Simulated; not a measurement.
## RbCl: phonon runs at many settings, some unsound

Method: DFT PBE, scalar-relativistic, plane waves, PAW. Settings: 420 eV plane-wave cutoff, Γ-centred 6×6×6 mesh, fixed occupations. No spin polarisation. Phonons by linear response, acoustic sum rule imposed.

The cell is fixed (symmetry leaves no force on the atoms) and stands under 0.3 GPa:
```xyz
2
Lattice="0.0000 3.3300 3.3300 3.3300 0.0000 3.3300 3.3300 3.3300 0.0000" Properties=species:S:1:pos:R:3 pbc="T T T"
Rb    0.0000    0.0000    0.0000
Cl    3.3300    3.3300    3.3300
```

The cell is the ideal cubic rocksalt prototype.

At these settings the run gives the optical modes at Γ (cm⁻¹, by rank, those that always equal the one before left out, no LO field; i marks imaginary), ε∞ and the mean Born charge of atom 1:
```json
{"setting": "reference run", "mode 1": "106", "ε∞": "2.30", "Z* of atom 1": "1.17"}
```

Task: One thing at a time is changed: finite displacements with the supercell key left out of the input; cutoff 500 eV; Raman tensors without the field response; at most 4 SCF iterations; collinear spin, 1 μB on the first atom, small smearing if insulating; finite displacements of 0.03 Å in the cell itself; finite displacements of 0.1 Å in the cell itself. Some runs at doubtful settings were capped at 50 to 100 SCF iterations. What does each run give?

Result:
```
                                                             setting mode 1    ε∞  Z* of atom 1
   finite displacements with the supercell key left out of the input input refused     –             –
                                                       cutoff 500 eV            106  2.30          1.17
                            Raman tensors without the field response input refused     –             –
                                            at most 4 SCF iterations not converged     –             –
collinear spin, 1 μB on the first atom, small smearing if insulating            106  2.30          1.17
                   finite displacements of 0.03 Å in the cell itself            106     –             –
                    finite displacements of 0.1 Å in the cell itself            106     –             –
```
The reference run stands for the crystal at ordinary settings. Unsound on purpose: finite displacements with the supercell key left out of the input; Raman tensors without the field response; at most 4 SCF iterations. No effect at these digits: cutoff 500 eV; collinear spin, 1 μB on the first atom, small smearing if insulating.